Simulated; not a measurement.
Level of theory: DFT PBE, scalar-relativistic, plane waves, PAW. All cells share a 420 eV cutoff and Γ-centred k meshes spaced at most about 0.3 Å⁻¹ (about 0.25 or finer for metals, 2π included). Spin is collinear in cells that carry moments; the others ran without spin or lost their moments.

Temperature and zero-point effects are left out.

Two forms of VGa2S4 were relaxed alike.

A. (no moments)

```
CELL_PARAMETERS angstrom
3.59348 0.00000 0.00000
-1.79674 3.11204 0.00000
0.00000 0.00000 13.40581
ATOMIC_POSITIONS crystal
V 0.00000 0.00000 0.00000
Ga 0.33333 0.66667 0.26608
Ga 0.66667 0.33333 0.73392
S 0.66667 0.33333 0.34582
S 0.33333 0.66667 0.09660
S 0.33333 0.66667 0.65418
S 0.66667 0.33333 0.90339
```

B. (parallel moments up to 2.2 μB)

```
CELL_PARAMETERS angstrom
3.72418 0.00000 0.00000
-1.86209 3.22523 0.00000
0.00000 0.00000 12.99993
ATOMIC_POSITIONS crystal
Ga 0.33333 0.66667 0.26794
Ga 0.66667 0.33333 0.73206
V 0.00000 0.00000 0.00000
S 0.66667 0.33333 0.34452
S 0.33333 0.66667 0.09449
S 0.33333 0.66667 0.65548
S 0.66667 0.33333 0.90551
```

Task: Which magnetic state is lower, and by how much?

Result: B is lower, by 86 meV/atom. The two are one arrangement of atoms in two magnetic states, so this is the energy between those states, with the strain that each brings. A has space group P-3m1 (No. 164), 21.4 Å³/atom and no gap on its mesh; B has space group P-3m1 (No. 164), 22.3 Å³/atom and no gap. In A, V is surrounded by 6 S at 2.45 Å; Ga has 4 S at 2.27–2.33 Å; S on its first site is surrounded by 3 Ga at 2.33 Å; 1 more site not described. In B, Ga is surrounded by 4 S at 2.25–2.37 Å; around V lie 6 S at 2.48 Å; S on its first site is surrounded by 3 Ga at 2.37 Å; 1 more site not described. Both come from invented guesses.

No dispersion correction is applied, so the spacing and binding between layers, chains or molecules are poorly described (P-3m1 at 21.4 Å³/atom, P-3m1 at 22.3 Å³/atom), and this can change margins and order among such cells. In P-3m1 at 21.4 Å³/atom an odd number of electrons in the primitive cell allows no gap without spin; a larger cell or a magnetic state could open one. No Hubbard U is applied to the 3d shell of V. The magnetic state reached may not be the lowest.
